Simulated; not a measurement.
A crystal relaxed with r2SCAN has space group P4/mmm (No. 123) and a = 4.254 Å, c = 6.012 Å.

```tsv
atom	site	x	y	z
Na	1a	0.0000	0.0000	0.0000
Cl	1b	0.0000	0.0000	0.5000
Xx	1d	0.5000	0.5000	0.5000
Cl	1c	0.5000	0.5000	0.0000
```

The r2SCAN gap is direct at Γ: 5.49 eV. The HSE06 gap is direct at Γ: 6.11 eV. With PBE the gap is 4.77 eV and direct, at Γ. Meshes: r2SCAN 6×6×4, HSE06 4×4×4, PBE 6×6×4. r2SCAN's ε∞ is 2.3 in all directions.

Question: Which element is Xx?
A. Cs
B. K
C. Li
D. Rb

Answer: B. Xx is K: KNaCl₂ as one 4-atom ordering (P4/mmm) on the rocksalt lattice. Na is surrounded by 6 Cl at 3.01 Å; Cl is surrounded by 2 Na at 3.01 Å and 4 K at 3.01 Å; K is surrounded by 6 Cl at 3.01 Å; Cl is surrounded by 2 K at 3.01 Å and 4 Na at 3.01 Å.

These are computed values for a spin-unpolarised cell that may be hypothetical; none is a measurement.

The meshes of the hybrids are coarse, so their gaps aren't converged to the digits shown.

Run times: 7 timed runs behind this (inputs of 4 atoms) took 6.8 s to 1.8 min of wall time each (median 24 s), on 2 threads of Intel Xeon Platinum 8488C (Sapphire Rapids). The hosts were shared, so the times are rough. The program was a development build.
